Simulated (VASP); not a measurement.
Crystal: ZnF.

```xyz
4
Lattice="3.1255 0.0000 0.0000 0.0000 3.1255 0.0000 0.0000 0.0000 5.4980" Properties=species:S:1:pos:R:3 pbc="T T T"
Zn    0.0000    1.5627    0.0000
Zn    1.5627    0.0000    2.7490
F     1.5627    1.5627    1.3745
F     1.5627    1.5627    4.1235
```

The cell was built by a generator and needn't be a form met in nature.

The cell isn't the ideal one: species swapped into the PdO type (P4_2/mmc, No. 131).

```yaml
Program: VASP 6.6.1
Task: relaxation of cell and atoms
Functional: PBE
Potentials_or_basis: VASP PAW PBE potentials, release 64 (Zn, F)
Cutoff: 600 eV
k_mesh: 6 × 6 × 4
Occupations: gaussian, width 0.1 eV
Spin: no spin polarisation
```

At the start: pressure 13.9 GPa; volume 13.43 Å³/atom.

Question: How do energy, volume and symmetry change on relaxing?

Answer: Over 4 steps the energy falls by 104.3 meV/atom and the volume is 16.22 Å³/atom (+20.8 %); space group P4_2/mmc (No. 131, to 0.05 Å).

Step by step:
| step | energy change (eV) | largest force (eV/Å) | pressure (GPa) | volume (Å³) |
| --- | --- | --- | --- | --- |
| 1 | 0.0000 | 0.0000 | 13.94 | 53.71 |
| 2 | -0.4106 | 0.0000 | 1.42 | 63.31 |
| 3 | -0.4159 | 0.0000 | -0.55 | 65.51 |
| 4 | -0.4171 | 0.0000 | -0.05 | 64.90 |

Final structure:
```
Zn F
1.0
     3.32140    0.00000    0.00000
     0.00000    3.32140    0.00000
     0.00000    0.00000    5.88304
Zn F
2 2
Direct
  0.00000 0.50000 0.00000
  0.50000 0.00000 0.50000
  0.50000 0.50000 0.25000
  0.50000 0.50000 0.75000
```

Caveat: the volume moved by over 15 % at a fixed basis, so the end points are rough.

The PBE cell relaxation behind this (4 atoms in its input) took 1.8 min of wall time on one MPI rank of Intel Xeon Platinum 8375C (Ice Lake). Launch command: `mpirun -np 1 vasp_std > vasp.out`. The host was shared with other jobs.
